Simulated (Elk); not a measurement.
# Mg: other settings in Elk

Aim: repeat a run on Mg with other settings (lmaxapw 6, autolinengy True, nxoapwlo 1) and see what moves. Methods of the runs shown: Elk.

Method: DFT, PBEsol, all-electron APW+lo, Dirac cores, scalar-relativistic bands, in Elk 11.2.3 with local patches.

**1. The structure to begin with**

Symmetry: P-3m1, No. 164, trigonal system. The conventional cell has a = 3.180 Å, b = 3.180 Å, c = 25.862 Å, α = 90.00°, β = 90.00°, γ = 120.00°. Around Mg (site symmetry 3m) lie 9 Mg at 3.18 to 3.19 Å. Around Mg (site symmetry 3m) lie 12 Mg at 3.15 to 3.19 Å. Mg (site symmetry 3m) is surrounded by 12 Mg at 3.15 to 3.18 Å.

Coordinates:

```
Mg
1.0
     3.17983    0.00000    0.00000
    -1.58991    2.75381    0.00000
     0.00000    0.00000   25.86210
Mg
6
Direct
  0.83333 0.16667 0.25090
  0.16667 0.83333 0.35173
  0.83333 0.16667 0.45058
  0.16667 0.83333 0.54942
  0.83333 0.16667 0.64827
  0.16667 0.83333 0.74910
```

Elk's input and logs are in atomic units (hartree, bohr).

Atoms are numbered in the order of the input: Mg1, Mg2, Mg3, Mg4, Mg5, Mg6.

**2. Reference**

elk.in

```
tasks
  0
  41
  31
  115

xctype
  22

rgkmax
  7.0

gmaxvr
  12.0

lmaxapw
  8

lmaxo
  6

lmaxi
  3

nrmtscf
  1.5

nempty
  6

epspot
  1e-06

epsengy
  1e-05

maxscl
  120

lradstp
  4

swidth
  0.00184

tshift
  .false.

sppath
  './'

avec
  6.00900055115 0.00000000000 0.00000000000
  -3.00450027558 5.20394712866 0.00000000000
  0.00000000000 0.00000000000 48.87228600768

atoms
  1
  'Mg.in'
  6
  0.833333333333 0.166666666667 0.250897669089   0.000 0.000 0.000
  0.166666666667 0.833333333333 0.351729187845   0.000 0.000 0.000
  0.833333333333 0.166666666667 0.450580043025   0.000 0.000 0.000
  0.166666666667 0.833333333333 0.549419959844   0.000 0.000 0.000
  0.833333333333 0.166666666667 0.648270810463   0.000 0.000 0.000
  0.166666666667 0.833333333333 0.749102329734   0.000 0.000 0.000

ngridk
  10 10 1

plot1d
  2 120
  0.1300000000 0.2900000000 0.0000000000
  0.1300000000 0.2900000000 1.0000000000
```

Mg.in

```
 'Mg'                                       : spsymb
 'magnesium'                                : spname
  -12.0000                                  : spzn
   44305.30466                              : spmass
  0.577350E-06    2.2000    43.7580    400    : rminsp, rmt, rmaxsp, nrmt
   5                                        : nstsp
   1   0   1   2.00000  T                   : nsp, lsp, ksp, occsp, spcore
   2   0   1   2.00000  F
   2   1   1   2.00000  F
   2   1   2   4.00000  F
   3   0   1   2.00000  F
   1                                        : apword
    0.1500   0  F                           : apwe0, apwdm, apwve
   0                                        : nlx
  5    : nlorb
   0   2                                    : lorbl, lorbord
    0.1500   0  F                           : lorbe0, lorbdm, lorbve
    0.1500   1  F
   1   2                                    : lorbl, lorbord
    0.1500   0  F                           : lorbe0, lorbdm, lorbve
    0.1500   1  F
   0   2                                    : lorbl, lorbord
    0.1500   0  F                           : lorbe0, lorbdm, lorbve
   -2.9139   0  T
   1   2                                    : lorbl, lorbord
    0.1500   0  F                           : lorbe0, lorbdm, lorbve
   -1.7134   0  T
   2   2
    0.3000   0  F
    0.3000   1  F
```

Run with:

```console
$ OMP_NUM_THREADS=2 elk
```

The last loop of INFO.OUT:

```text
┌──────────────────┐
│ Loop number : 21 │
└──────────────────┘

Energies :
 Fermi                       :     0.26103013671632E-01
 sum of occupied eigenvalues :     -641.64175973190
 electron kinetic            :      1200.3825119047
 core electron kinetic       :      807.82362268332
 Coulomb                     :     -2303.8251449182
 Coulomb potential           :     -1716.9779020419
 nuclear-nuclear             :      485.50915386964
 electron-nuclear            :     -3864.7349156424
 Hartree                     :      1075.4006168545
 Madelung                    :     -1445.3361938973
 xc potential                :     -125.04636959464
 exchange                    :     -92.829294623294
 correlation                 :     -3.1177840406192
 electron entropic           :    -0.10042853160494E-02
 total energy                :     -1199.3907159628

Density of states at Fermi energy :    93.79306857
 (states/Hartree/unit cell)

Estimated indirect band gap :   0.1576602013E-02
 from k-point 6 to k-point 8
Estimated direct band gap   :   0.4813523918E-02
 at k-point 14

Charges :
 core                        :    12.00000000
 valence                     :    60.00000000
 interstitial                :    9.194267261
 muffin-tins (core leakage)
  species : 1 (Mg)
   atom 1                    :    10.44758842     ( -0.3406489086E-06)
   atom 2                    :    10.47606276     ( -0.3406489091E-06)
   atom 3                    :    10.47921519     ( -0.3406489104E-06)
   atom 4                    :    10.47921519     ( -0.3406489104E-06)
   atom 5                    :    10.47606276     ( -0.3406489091E-06)
   atom 6                    :    10.44758842     ( -0.3406489086E-06)
 total in muffin-tins        :    62.80573274
 total calculated charge     :    71.99999341
 total charge                :    72.00000000
 error                       :   0.6585036985E-05

┌──────────────────────────────┐
│ Self-consistent loop stopped │
└──────────────────────────────┘

Wrote STATE.OUT
```

Run time: 68 s. Hardware: 2 threads of Arm Neoverse V2, shared host; peak memory 0.2 GiB.

In short: no gap; Vzz Mg1 1.31 (η = 0.00), Mg2 0.11 (η = 0.00), Mg3 -0.01 (η = 0.00) (10²¹ V/m²).

**3. With lmaxapw 6, autolinengy True, nxoapwlo 1**

elk.in: that of step 2 with these lines changed.

```diff
@@ -2,5 +2,2 @@
   0
-  41
-  31
-  115
 
@@ -16,3 +13,3 @@
 lmaxapw
-  8
+  6
 
@@ -45,4 +42,10 @@
 
+nxoapwlo
+  1
+
 tshift
   .false.
+
+autolinengy
+  .true.
 
@@ -69,6 +72 @@
   10 10 1
-
-plot1d
-  2 120
-  0.1300000000 0.2900000000 0.0000000000
-  0.1300000000 0.2900000000 1.0000000000
```

Mg.in is that of step 2.

Run with:

```console
$ OMP_NUM_THREADS=2 elk
```

stdout:

```text
┌─────────────────────────────────┐
│ Elk code version 11.2.3 started │
└─────────────────────────────────┘

Info(readinput): the functional depends on the density's gradient
 twice the muffin-tin radial points are taken where nrmtscf is not given

┌──────────────────┐
│ Current task : 0 │
└──────────────────┘

┌──────────────────┐
│ Elk code stopped │
└──────────────────┘
```

INFO.OUT:

```text
┌─────────────────────────┐
│ Elk code version 11.2.3 │
└─────────────────────────┘

All units are atomic (Hartree, Bohr, etc.)

┌─────────────────────────────────────────────────┐
│ Ground-state run starting from atomic densities │
└─────────────────────────────────────────────────┘

Lattice vectors :
   6.009000551       0.000000000       0.000000000
  -3.004500276       5.203947129       0.000000000
   0.000000000       0.000000000       48.87228601

Reciprocal lattice vectors :
   1.045629012      0.6036941913      -0.000000000
   0.000000000       1.207388383       0.000000000
   0.000000000      -0.000000000      0.1285633601

Unit cell volume      :    1528.261854
Brillouin zone volume :   0.1623087122

Muffin-tin inner radius fraction :   0.1000000000E-01

Nuclei treated as point charges

Species : 1 (Mg)
 parameters loaded from : Mg.in
 name : magnesium
 nuclear charge    :   -12.00000000
 electronic charge :    12.00000000
 atomic mass :    44305.30466
 muffin-tin radius :    2.200000000
 number of radial points in muffin-tin :    597
 inner part over the whole radius :   0.9104848433E-02
 number on inner part of muffin-tin    :    417
 approximate nuclear radius :   0.5710277704E-04
 number of mesh points to nuclear radius :    193
 atomic positions (lattice), magnetic fields (Cartesian) :
  1 :  -0.16666667  0.16666667  0.25089767    0.00000000  0.00000000  0.00000000
  2 :   0.16666667 -0.16666667  0.35172919    0.00000000  0.00000000  0.00000000
  3 :  -0.16666667  0.16666667  0.45058004    0.00000000  0.00000000  0.00000000
  4 :   0.16666667 -0.16666667 -0.45058004    0.00000000  0.00000000  0.00000000
  5 :  -0.16666667  0.16666667 -0.35172919    0.00000000  0.00000000  0.00000000
  6 :   0.16666667 -0.16666667 -0.25089767    0.00000000  0.00000000  0.00000000

Total number of atoms per unit cell :    6
Total muffin-tin volume :    267.6134286
 ratio of muffin-tin to unit cell volume :   0.1751096698

Spin treatment :
 spin-unpolarised

Number of Bravais lattice symmetries :   24
Number of crystal symmetries         :   12
Crystal has inversion symmetry
Real symmetric eigensolver will be used

k-point grid :     10    10     1
k-point offset :    0.000000000       0.000000000       0.000000000
k-point set is reduced with full crystal symmetry group
Total number of k-points :       14

Muffin-tin radius times maximum |G+k| :    7.000000000
 using average radius
Maximum |G+k| for APW functions       :    3.181818182
Maximum (1/2)|G+k|²                   :    5.061983471
Maximum |G| for potential and density :    12.00000000
Constant for pseudocharge density :    7
 order of it for each species :   14
 order of it for pair densities of each species (exact exchange by exxq0 0: 14) :   10
Radial integration step length :    4

G-vector grid sizes :     24    24   189
Number of G-vectors :    44683

Maximum angular momentum used for
 APW functions            :    6
 outer part of muffin-tin :    6
 inner part of muffin-tin :    3

Total nuclear charge    :   -72.00000000
Total core charge       :    12.00000000
Total valence charge    :    60.00000000
Total excess charge     :    0.000000000
Total electronic charge :    72.00000000

Effective Wigner radius, rₛ :    1.717613939

Number of empty states         :     36
Total number of valence states :     67
Total number of core states    :     12

Third-order local-orbitals added for an l without core states : T
Total number of local-orbitals :    126

Exchange-correlation functional :     22     0     0
 PBEsol, Phys. Rev. Lett. 100, 136406 (2008)
 gradient requirement :    1
 generalised gradient approximation (GGA)

Smearing type :    3
 Fermi-Dirac
Smearing width :   0.1840000000E-02
Effective electronic temperature (K) :    581.0260456

Mixing type :    3
 Broyden mixing, J. Phys. A: Math. Gen. 17, L317 (1984)

Kohn-Sham potential initialised from atomic data

┌──────────────────────────────┐
│ Self-consistent loop started │
└──────────────────────────────┘

┌─────────────────┐
│ Loop number : 1 │
└─────────────────┘

Energies :
 Fermi                       :    -0.54016926786113E-02
 sum of occupied eigenvalues :     -642.81992900421
 electron kinetic            :      1198.5515746078
 core electron kinetic       :      807.90290659270
 Coulomb                     :     -2303.9330326669
 Coulomb potential           :     -1704.9439378991
 nuclear-nuclear             :      485.50915386964
 electron-nuclear            :     -3876.9607023620
 Hartree                     :      1087.5185158254
 Madelung                    :     -1451.4610637174
 xc potential                :     -136.42756571288
 exchange                    :     -92.838525121592
 correlation                 :     -3.1198408457233
 electron entropic           :    -0.92805474979653E-03
 total energy                :     -1201.3407520812

Difference between fixed linearisation and Fermi energies (dlefe) :  -0.1016991097

Density of states at Fermi energy :    81.05299865
 (states/Hartree/unit cell)

Estimated indirect band gap :   0.3157920442E-02
 from k-point 6 to k-point 9
Estimated direct band gap   :   0.7202471866E-02
 at k-point 14

Charges :
 core                        :    12.00000000
 valence                     :    60.00000000
 interstitial                :    9.164242369
 muffin-tins (core leakage)
  species : 1 (Mg)
   atom 1                    :    10.42300566     ( -0.3406489086E-06)
   atom 2                    :    10.49241446     ( -0.3406489122E-06)
   atom 3                    :    10.50245869     ( -0.3406489086E-06)
   atom 4                    :    10.50245869     ( -0.3406489086E-06)
   atom 5                    :    10.49241446     ( -0.3406489122E-06)
   atom 6                    :    10.42300566     ( -0.3406489086E-06)
 total in muffin-tins        :    62.83575763
 total calculated charge     :    71.99981472
 total charge                :    72.00000000
 error                       :   0.1852807366E-03

┌─────────────────┐
│ Loop number : 2 │
└─────────────────┘

Energies :
 Fermi                       :    -0.37464581826551E-02
 sum of occupied eigenvalues :     -642.70201765116
 electron kinetic            :      1199.1194041122
 core electron kinetic       :      807.95079961978
 Coulomb                     :     -2303.9585050254
 Coulomb potential           :     -1707.0574169191
 nuclear-nuclear             :      485.50915386964
 electron-nuclear            :     -3874.8982599255
 Hartree                     :      1085.4306010304
 Madelung                    :     -1450.4297965659
 xc potential                :     -134.76400484432
 exchange                    :     -92.836226614363
 correlation                 :     -3.1194366434310
 electron entropic           :    -0.98264553470438E-03
 total energy                :     -1200.7957468165

Difference between fixed linearisation and Fermi energies (dlefe) :  -0.1014663520

Density of states at Fermi energy :    87.54195507
 (states/Hartree/unit cell)

Estimated indirect band gap :   0.2153826634E-02
 from k-point 14 to k-point 9
Estimated direct band gap   :   0.5369770518E-02
 at k-point 14

Charges :
 core                        :    12.00000000
 valence                     :    60.00000000
 interstitial                :    9.166837704
 muffin-tins (core leakage)
  species : 1 (Mg)
   atom 1                    :    10.42957104     ( -0.3406489073E-06)
   atom 2                    :    10.49090118     ( -0.3406489109E-06)
   atom 3                    :    10.49610892     ( -0.3406489086E-06)
   atom 4                    :    10.49610892     ( -0.3406489086E-06)
   atom 5                    :    10.49090118     ( -0.3406489109E-06)
   atom 6                    :    10.42957104     ( -0.3406489073E-06)
 total in muffin-tins        :    62.83316230
 total calculated charge     :    71.99981623
 total charge                :    72.00000000
 error                       :   0.1837733139E-03

RMS change in Kohn-Sham potential (target) :   0.7814121532     (  0.1000000000E-05)
Absolute change in total energy (target)   :   0.5450052647     (  0.1000000000E-04)

[... loops left out ...]

┌──────────────────┐
│ Loop number : 20 │
└──────────────────┘

Energies :
 Fermi                       :     0.26365026692909E-01
 sum of occupied eigenvalues :     -641.58156207738
 electron kinetic            :      1200.4895343701
 core electron kinetic       :      807.81713174435
 Coulomb                     :     -2303.9263929949
 Coulomb potential           :     -1717.0184057169
 nuclear-nuclear             :      485.50915386964
 electron-nuclear            :     -3864.8804263156
 Hartree                     :      1075.4448794511
 Madelung                    :     -1445.4171901364
 xc potential                :     -125.05269073052
 exchange                    :     -92.833830234037
 correlation                 :     -3.1173716781597
 electron entropic           :    -0.10042645284555E-02
 total energy                :     -1199.3890648015

Difference between fixed linearisation and Fermi energies (dlefe) :  -0.9916980579E-01

Density of states at Fermi energy :    93.76892899
 (states/Hartree/unit cell)

Estimated indirect band gap :   0.1590832160E-02
 from k-point 6 to k-point 8
Estimated direct band gap   :   0.4816293207E-02
 at k-point 14

Charges :
 core                        :    12.00000000
 valence                     :    60.00000000
 interstitial                :    9.196538773
 muffin-tins (core leakage)
  species : 1 (Mg)
   atom 1                    :    10.44718105     ( -0.3406489086E-06)
   atom 2                    :    10.47569613     ( -0.3406489073E-06)
   atom 3                    :    10.47885343     ( -0.3406489082E-06)
   atom 4                    :    10.47885343     ( -0.3406489082E-06)
   atom 5                    :    10.47569613     ( -0.3406489073E-06)
   atom 6                    :    10.44718105     ( -0.3406489086E-06)
 total in muffin-tins        :    62.80346123
 total calculated charge     :    72.00004553
 total charge                :    72.00000000
 error                       :   0.4552750448E-04

RMS change in Kohn-Sham potential (target) :   0.4691190743E-07 (  0.1000000000E-05)
Absolute change in total energy (target)   :   0.3143985850E-05 (  0.1000000000E-04)

Convergence targets achieved

┌──────────────────┐
│ Loop number : 21 │
└──────────────────┘

Energies :
 Fermi                       :     0.26365025092901E-01
 sum of occupied eigenvalues :     -641.58156215246
 electron kinetic            :      1200.4895348836
 core electron kinetic       :      807.81713178204
 Coulomb                     :     -2303.9263930234
 Coulomb potential           :     -1717.0184083315
 nuclear-nuclear             :      485.50915386964
 electron-nuclear            :     -3864.8804237583
 Hartree                     :      1075.4448768653
 Madelung                    :     -1445.4171888576
 xc potential                :     -125.05268870463
 exchange                    :     -92.833830230769
 correlation                 :     -3.1173716773276
 electron entropic           :    -0.10042644831655E-02
 total energy                :     -1199.3890643123

Difference between fixed linearisation and Fermi energies (dlefe) :  -0.9916980497E-01

Density of states at Fermi energy :    93.76892532
 (states/Hartree/unit cell)

Estimated indirect band gap :   0.1590831297E-02
 from k-point 6 to k-point 8
Estimated direct band gap   :   0.4816294297E-02
 at k-point 14

Charges :
 core                        :    12.00000000
 valence                     :    60.00000000
 interstitial                :    9.196538781
 muffin-tins (core leakage)
  species : 1 (Mg)
   atom 1                    :    10.44718106     ( -0.3406489104E-06)
   atom 2                    :    10.47569612     ( -0.3406489077E-06)
   atom 3                    :    10.47885343     ( -0.3406489095E-06)
   atom 4                    :    10.47885343     ( -0.3406489095E-06)
   atom 5                    :    10.47569612     ( -0.3406489077E-06)
   atom 6                    :    10.44718106     ( -0.3406489104E-06)
 total in muffin-tins        :    62.80346122
 total calculated charge     :    72.00004553
 total charge                :    72.00000000
 error                       :   0.4552751699E-04

┌──────────────────────────────┐
│ Self-consistent loop stopped │
└──────────────────────────────┘

Wrote STATE.OUT
```

Wall time 72 s (2 threads of Arm Neoverse V2, shared host); peak memory 0.2 GiB.

In short: no gap.

**4. Side by side**

| run | total energy (Ha) | Vzz Mg1 (10²¹ V/m²) | Vzz Mg2 (10²¹ V/m²) | Vzz Mg3 (10²¹ V/m²) | sphere charge Mg1 (e) | sphere charge Mg2 (e) |
| --- | --- | --- | --- | --- | --- | --- |
| reference (PBEsol) | -1199.3907 | 1.31 | 0.11 | -0.01 | 10.448 | 10.476 |
| changed (PBEsol) | -1199.3891 | – | – | – | 10.447 | 10.476 |

**5. Summary of results**

| quantity | value |
| --- | --- |
| change of total energy | +7.5 meV/atom |
| largest change of a sphere charge | under 0.001 e |
| gap | none → none |

The total energy moves by +7.5 meV/atom. Sphere charges move by at most 0.001 e. More than one setting changed, so the shift can have more than one cause.
